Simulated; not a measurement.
# AlGaAsN: Seebeck coefficient and carrier response

Level of theory: DFT PBEsol, scalar-relativistic, plane waves, PAW. Cutoff 420 eV, 12×12×8 k-points (Γ-centred), Fermi-Dirac smearing of 0.15 eV. No spin polarisation.

The cell, relaxed at this level:
```xyz
4
Lattice="3.6111 0.0000 0.0000 0.0000 3.5087 0.0000 0.0000 0.0000 5.0515" Properties=species:S:1:pos:R:3 pbc="T T T"
Al    1.8056    1.7544    2.8541
Ga    0.0000    0.0000   -0.2961
As    0.0000    1.7544    1.2889
N     1.8056    0.0000    3.7305
```

The cell was built by swapping an element in a database structure (itself possibly hypothetical) and relaxing; it need not be the stable form of this composition. In a metal these results depend on the k mesh and the smearing.

Constant relaxation time and rigid bands. The levels are interpolated over the whole zone and filled by a Fermi function at the stated temperature, with the chemical potential set by the electron count. Seebeck coefficients of a few μV/K are small differences and uncertain even in sign.

(1) Give the Drude plasma energies, the density of states at the chemical potential and σ/τ at 300 K.

(2) And the Seebeck coefficient (μV/K)?

Results:

(1)
- Plasma energy xx, yy, zz: 1.80, 3.36, 1.95 eV
- Density of states (thermally broadened): 0.78 states/eV/cell
- Conductivity over τ, xx, yy, zz: 0.7, 2.3, 0.8 ×10²⁰ (Ω·m·s)⁻¹

(2)
```
T (K) Sxx Syy Szz
  300  -14.5  47.6  -29.8
  600   -2.5  73.2  -48.9
  900   13.4  89.2  -63.6
```

Cost: 1 run of about 2.3 core-minutes, on Intel Xeon 6975P-C (Granite Rapids) (shared hosts).